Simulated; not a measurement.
An input (plane waves, PAW) for CeN in the rocksalt structure that has something wrong with it:

```yaml
crystal:
  lattice:
    - [0.0, 2.527093472, 2.527093472]
    - [2.527093472, 0.0, 2.527093472]
    - [2.527093472, 2.527093472, 0.0]
  atoms:
    - { symbol: Ce, position: [0.5, 0.5, 0.5], spin: 1.0, spin_axis: [0.0, 0.0, 1.0] }
    - { symbol: "N", position: [0.0, 0.0, 0.0] }
basis:
  ecutwfc: 420
  ecutrho_ratio: 4
kpoints:
  mp_grid: { grid: [12, 12, 12] }
hamiltonian:
  xc: pbe
scf:
  occupations: { method: gaussian, width: 0.05 }
  max_iter: 60
output:
  forces: true
  stress: true
magnetization:
  noncollinear: true
  spin_orbit: true
accuracy: [1, 2]
```

Launched as:
```sh
dft run input.yaml --threads 4 --pin off --max-ram 7168MiB --backend cpu --events-out ev --progress --plain --runs-dir out
```

Task: What is wrong with it?

Result: A value of the wrong type. Against the sound input: accuracy: [1, 2] (the cap on iterations is only a precaution).

What the program printed:

```
Error: YAML parse error: error: line 25 column 11: expected string scalar
  --> <input>:25:11
   |
```

The input was refused before any iteration. Run time: 0.02 s on 4 threads of Intel(R) Xeon(R) 6975P-C (Granite Rapids), with other jobs on the host, peak memory 0.027 GiB. The run before the change (PBE with spin–orbit coupling, 420 eV, 12×12×12 mesh) gave:

| run | P (GPa) | gap on the mesh (eV) | cell moment (μB) | largest force component (eV/Å) |
| --- | --- | --- | --- | --- |
| sound | 0.0 | metal | 0.32 | 0.000 |

The two runs also differ in their start: the sound one had the moments 0.28, 0.00 μB typed, and went on from the state of an earlier run.

The start was a prototype's sites filled with these elements; the Crystallography Open Database holds the compound in this structure.

The open shells may stand above their lowest state, and forces and pressures are less sure for it.

On the Ce 4f shell the spin moment is 0.28 μB and the orbital moment 0.12 μB, opposed to it, 0.16 μB net (projected on atomic orbitals, along the moments' axis).
